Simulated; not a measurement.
Runs of the program on Ta2S. The structure is tetragonal, space group P4/mmm (No. 123). Conventional cell: a = 2.805 Å, b = 2.805 Å, c = 7.534 Å, α = 90.00°, β = 90.00°, γ = 90.00°. Ta (site symmetry 4mm) has 1 S at 2.37 Å as nearest neighbours. S (site symmetry 4/mmm) is surrounded by 2 Ta at 2.37 Å. The cell was built by a generator and needn't be a form met in nature.

```csv
share of exact exchange,gap on the mesh (eV),pressure (GPa),largest force (eV/Å)
0.05,none,1.0,0.60
0.3,none,-1.6,0.43
0.1,none,(b),0.58
0.25,none,-1.2,(c)
0.15,none,(a),0.56
```

Alike in all rows: task single point; level HSE06 form with a typed share of exact exchange; potentials or basis built-in PAW; no spin polarisation; cell as given; k mesh 5 × 5 × 2; cutoff (eV) 420; smearing fermi-dirac 0.05 eV; the mesh is coarse, so values aren't converged.

**Question.** Estimate the missing entries.

**Answer.** (a) -0.1; (b) 0.5; (c) 0.51.

Caveats: all runs use coarse meshes; the PAW data sets come from PBE, with cores solved anew for the run's functional, which leaves a small shift of forces and pressure; the thresholds are loose for stress.

A k mesh can miss the band edges, and the runs leave out spin-orbit coupling on Ta.

A gap of «none» marks a metal or a gap under the smearing width.

Run times: 5 timed runs behind this (inputs of 3 atoms) took 27 to 37 s of wall time each (median 34 s), on one NVIDIA H100 GPU, with 2 threads of AMD EPYC 7R13 (Zen 3). The hosts were shared with other jobs. The program was a development build.
